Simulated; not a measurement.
In LaN (rock salt type) the La atom of the primitive cell, with all its periodic images, is moved by 0.06 Å along [111].

```
La N
1.0
     0.00000    2.66000    2.66000
     2.66000    0.00000    2.66000
     2.66000    2.66000    0.00000
La N
1 1
Cartesian
  0.0346 0.0346 0.0346
  2.6600 2.6600 2.6600
```

Theory: development build, HSE06, plane waves, all-electron PAW datasets generated for the crystal, point nucleus.

Cutoff 290 eV; exchange singularity: regularized; k-mesh 4×4×4 Γ-centred; Fermi–Dirac smearing of 0.05 eV; no spin polarisation; no spin–orbit coupling.

Q: What force results?

A: The force on it along the displacement is 0.2231 eV/Å, a force constant of -3.72 eV/Å². The cell stands under a pressure of -2.3 GPa, which shifts the constant from its value at the relaxed volume. It is negative: the force pushes the atom further, so on this mesh the structure is unstable along this displacement. On a mesh this coarse the force constant of so soft a mode can lie far from its converged value, in sign too.

```csv
atom,Fx (eV/Å),Fy (eV/Å),Fz (eV/Å)
La1,0.1288,0.1288,0.1288
N2,-0.1288,-0.1288,-0.1288
```

Where the force pushes the moved atom further off its site, the soft mode may be real or faked by the k-mesh. The k-mesh is modest, so these values aren't fully converged in k.
